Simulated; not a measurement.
Computed with an electronic-structure code, DFT PBE, scalar-relativistic, plane waves, PAW, and for the lanthanide a 4f-in-core norm-conserving potential. All cells share a 690 eV cutoff and Γ-centred k meshes spaced at most about 0.3 Å⁻¹ (about 0.25 or finer for metals, 2π included). No spin polarisation.

Energies over the elements count from the elements' standard structures at the same level (F₂ as a molecule), with no fitted energy shifts.

These are static total energies at zero pressure. The comparison covers the computed candidates alone. An odd number of valence electrons (the lanthanide is held trivalent, its 4f shell in the core) allows no gap without spin; another valence of the lanthanide, a larger cell or a magnetic state could open one. The cell is a metal run without spin; a magnetic state may lie lower.

A search for TmF₄ gave 5 distinct relaxed structures. Coordination counts F atoms around Tm (those within 1.25 times the shortest such distance or 1.15 times the sum of covalent radii, 1.27 where that leaves under three). Cells relaxed within their symmetry can be saddle points.

Problem. What is the best candidate for TmF₄?

Solution. The one with space group Im-3m (No. 229), reached from: MnGa4 type (Im-3m). It has a = 5.162 Å, 13.8 Å³/atom, no gap on the mesh. Tm is surrounded by 8 F at 2.24 Å; F has 2 Tm at 2.24 Å and 6 F at 2.58 Å. Its energy over the elements is −3.15 eV/atom. A negative formation energy is needed for stability but isn't enough: competing phases decide. An observed structure of this formula, if there is one, may be missing.

```
Tm F
1.0
    -2.58093    2.58093    2.58093
     2.58093   -2.58093    2.58093
     2.58093    2.58093   -2.58093
Tm F
1 4
Cartesian
  0.0000 0.0000 0.0000
  1.2905 1.2905 -1.2905
  1.2905 -1.2905 1.2905
  -1.2905 1.2905 1.2905
  1.2905 1.2905 1.2905
```

Problem. How much higher is the P-43m structure with 17.0 Å³/atom and coordination Tm 4 (reached from: random cell)?

Solution. 0.36 eV/atom. It has no gap on its mesh.

Problem. How much higher is the F-43m structure with 36.2 Å³/atom and coordination Tm 4 (reached from: SO4 type (F-43m))?

Solution. 0.45 eV/atom. It has no gap on its mesh.

Some types were kept out of the candidates beforehand, so the set may lack a known form.

The lanthanide is trivalent by construction, without f bands, f moments or other valences. The reference runs of the other elements, and any phases without the lanthanide, used 420 eV, which shifts energies against them by under 10 meV/atom. The lanthanide's reference is the lowest of its hcp, dhcp and fcc cells.
